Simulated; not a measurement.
A crystal relaxed with r2SCAN in a plane-wave code has space group R3m:H (No. 160) and a = 3.364 Å, c = 17.572 Å.

```json
{"atom": "Mg", "site": "3a", "x": "0.6667", "y": "0.3333", "z": "0.3325"}
{"atom": "Hg", "site": "3a", "x": "0.3333", "y": "0.6667", "z": "0.1748"}
{"atom": "Xx", "site": "3a", "x": "0.3333", "y": "0.6667", "z": "0.3004"}
{"atom": "Xx", "site": "3a", "x": "0.0000", "y": "0.0000", "z": "0.1090"}
```

r2SCAN gives a direct gap of 0.08 eV at Γ. With HSE06 the gap is 0.94 eV and direct, at Γ. Meshes: r2SCAN 8×8×8, HSE06 6×6×6.

Task: Which element is Xx?
A. O
B. S
C. Se
D. Te

Result: A. Xx is O: MgHgO2 as one 4-atom ordering (R3m) on the zincblende lattice. Mg has 4 O at 1.93–2.02 Å; Hg has 4 O at 2.21–2.26 Å; O has 3 Mg at 2.02 Å and 1 Hg at 2.21 Å; O has 1 Mg at 1.93 Å and 3 Hg at 2.26 Å.

(Calculated; spin-unpolarised; the phase may be known or hypothetical.)

Spin-orbit coupling is left out; in compounds of Pb, Bi, Tl or Hg it can lower a gap by up to about 1 eV, split its edges or invert the bands.

Gaps or overlaps of about a tenth of an eV are at the limit of these meshes: between the points read a gap can be smaller or closed.

Time and hardware: 5 timed runs behind this (inputs of 4 atoms) needed 7.3 s to 2.9 min of wall time each (median 52 s), on 2 threads of Arm Neoverse V1. For example: r2SCAN single point, 14 s; r2SCAN relaxation, 67 s; HSE06 single point, 2.9 min. This isn't a like-for-like benchmark. The hosts were shared, so the times are rough. The program was a development build.
